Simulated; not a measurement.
The elements of this relaxed trial crystal are hidden behind letters.

```
lattice vectors (Å)
   3.9760    0.0000    0.0000
   0.0000    3.9760    0.0000
   0.0000    0.0000    5.6255
fractional positions
X 0.5000 0.0000 0.7591
X 0.0000 0.5000 0.2409
Z 0.5000 0.5000 0.0000
Q 0.0000 0.0000 0.5000
```

Level of theory: DFT PBE, scalar-relativistic, plane waves, PAW. Cutoff 420 eV, Γ-centred 8×8×6 mesh (4-atom cell), Gaussian smearing of 0.02 eV, no spin polarisation.

```
Space group                              : P-4m2 (No. 115)
Conventional cell                        : a = 3.976 Å, c = 5.625 Å
Volume per atom                          : 22.23 Å³
Density                                  : 4.58 g/cm³
Energy over the elements                 : −0.383 eV/atom
Gap on the 8×8×6 mesh of the 4-atom cell : 0.81 eV
```

Energies are uncorrected and count from the elements' standard states at the same level.

**Question.** X is a p-block element of period 4, Z is a p-block element of period 3 and Q is a p-block element of period 4. Which elements are they?

**Answer.** X = Ga, Z = P, Q = As, so the formula is Ga2AsP. Density times volume gives a mean mass of 4.58 × 22.23/1.6605 = 61.3 u per atom, and this set has 61.3 u. Around Ga lie 2 P at 2.41 Å and 2 As at 2.46 Å; P is surrounded by 4 Ga at 2.41 Å; around As lie 4 Ga at 2.46 Å. Other sets within the hints have nearly the same mass, so mass alone doesn't settle it; this one was computed.

Kohn–Sham gaps at this level usually fall short of measured ones. A structure relaxed within its symmetry needn't be a true minimum.

Wall times with 4 atoms in the input, where recorded: PBE single point, 4.5 s; PBE cell relaxation (2 runs), 24 to 62 s each. They ran on one thread of AMD EPYC 7R43 (Zen 3). Launch command: `dft run input.yaml --threads 1 --pin off --max-ram 2560MiB --backend cpu --events-out ev --progress --plain --runs-dir out`. This isn't a like-for-like benchmark. The hosts were shared, so the times are rough. The program was a development build.
